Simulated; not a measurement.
# Strain and the gap of Li2Se (antifluorite)

Li2Se in the antifluorite structure, relaxed with r2SCAN in a plane-wave code. Space group Fm-3m (No. 225), cubic; a = 5.987 Å in the conventional setting, 17.88 Å³ an atom. Se is surrounded by 8 Li at 2.59 Å; Li is surrounded by 4 Se at 2.59 Å.

The axes x, y and z are those of this cell:
```
Se Li
1.0
     0.00000    2.99352    2.99352
     2.99352    0.00000    2.99352
     2.99352    2.99352    0.00000
Se Li
1 2
Direct
  0.00000 0.00000 0.00000
  0.25000 0.25000 0.25000
  0.75000 0.75000 0.75000
```

Unstrained: PBE gives an indirect gap of 2.974 eV, from Γ to X; the least direct gap is 3.418 eV at Γ. The r2SCAN gap is indirect, 3.478 eV (Γ to X), below the direct gap of 4.096 eV at Γ. The HSE06 gap is indirect, 3.816 eV (Γ to X), below the direct gap of 4.382 eV at Γ. Meshes: PBE 8×8×8, r2SCAN 8×8×8, HSE06 6×6×6. Strains are changes of length per length, and xy shears are angles. After each strain the atoms were relaxed again with r2SCAN within the symmetry that the strain leaves, so tilts or polar shifts that break it weren't tested; points keep the names that they have in the unstrained zone. The values are computed, spin-unpolarised, and not measurements.

Changes of the least gap in eV (an overlap counts as a negative gap):

| strain | volume change (%) | space group | PBE | r2SCAN | HSE06 | energy rise, r2SCAN (meV/atom) |
| --- | --- | --- | --- | --- | --- | --- |
| isotropic -2.5 % on every length | -7.3 | Fm-3m | -0.070 | -0.065 | -0.068 | 11.6 |
| uniaxial -4.0 % along [111] | -4.0 | R-3m | -0.165 | -0.168 | -0.166 | 7.0 |
| xy shear, engineering strain (angle) -2.5 % | 0.0 | Immm | -0.054 | -0.057 | -0.055 | 1.0 |
| epitaxial -1.0 % in the plane normal to [111], free normal strain +0.38 % | -1.6 | R-3m | -0.035 | -0.035 | -0.035 | 0.9 |
| epitaxial +2.5 % in the xy plane, free normal strain -1.24 % | +3.8 | I4/mmm | -0.133 | -0.140 | -0.138 | 5.5 |

Isotropic -2.5 % on every length. HSE06: the gap goes from 3.816 to 3.748 eV (-0.068 eV). Stress change with r2SCAN, compression positive: xx +3.09, yy +3.09, zz +3.09 GPa. For HSE06, dE_g/d ln V = 0.9 eV over this step.

Uniaxial -4.0 % along [111], other directions held. HSE06: the gap goes from 3.816 to 3.650 eV (-0.166 eV); with r2SCAN the top three valence levels at Γ, degenerate before, become 1+2 from the top over 189 meV. Stress change with r2SCAN, compression positive: xx +1.58, yy +1.58, zz +1.58, xy +0.85, xz +0.85, yz +0.85 GPa.

Xy shear, engineering strain (angle) -2.5 %. HSE06: the gap goes from 3.816 to 3.761 eV (-0.055 eV); with r2SCAN the top three valence levels at Γ, degenerate before, become 1+1+1 from the top over 102 meV. Stress change with r2SCAN, compression positive: xx +0.02, yy +0.02, zz +0.02, xy +0.75 GPa.

Epitaxial -1.0 % in the plane normal to [111], free normal strain +0.38 %. HSE06: the gap goes from 3.816 to 3.781 eV (-0.035 eV); with r2SCAN the top three valence levels at Γ, degenerate before, become 2+1 from the top over 64 meV. Stress change with r2SCAN, compression positive: xx +0.59, yy +0.59, zz +0.59, xy -0.28, xz -0.28, yz -0.28 GPa.

Epitaxial +2.5 % in the xy plane, free normal strain -1.24 %. HSE06: the gap goes from 3.816 to 3.678 eV (-0.138 eV); with r2SCAN the top three valence levels at Γ, degenerate before, become 1+2 from the top over 114 meV. Stress change with r2SCAN, compression positive: xx -1.84, yy -1.84, zz +0.03 GPa.

Spin-orbit coupling is left out.

The meshes of the hybrids are coarse, so their gaps aren't converged to the digits shown.

The splittings at Γ are without spin-orbit coupling, which regroups them where it is of like size or larger.

Wall time of the runs with 3 atoms in the input: PBE single point (6 runs), 4.5 to 7.6 s each; r2SCAN single point (6 runs), 8.5 to 16 s each; HSE06 single point (6 runs), 4.4 to 6.3 min each. They ran on 2 threads (processor not recorded). Each time covers all that its run computed. The program was a development build.
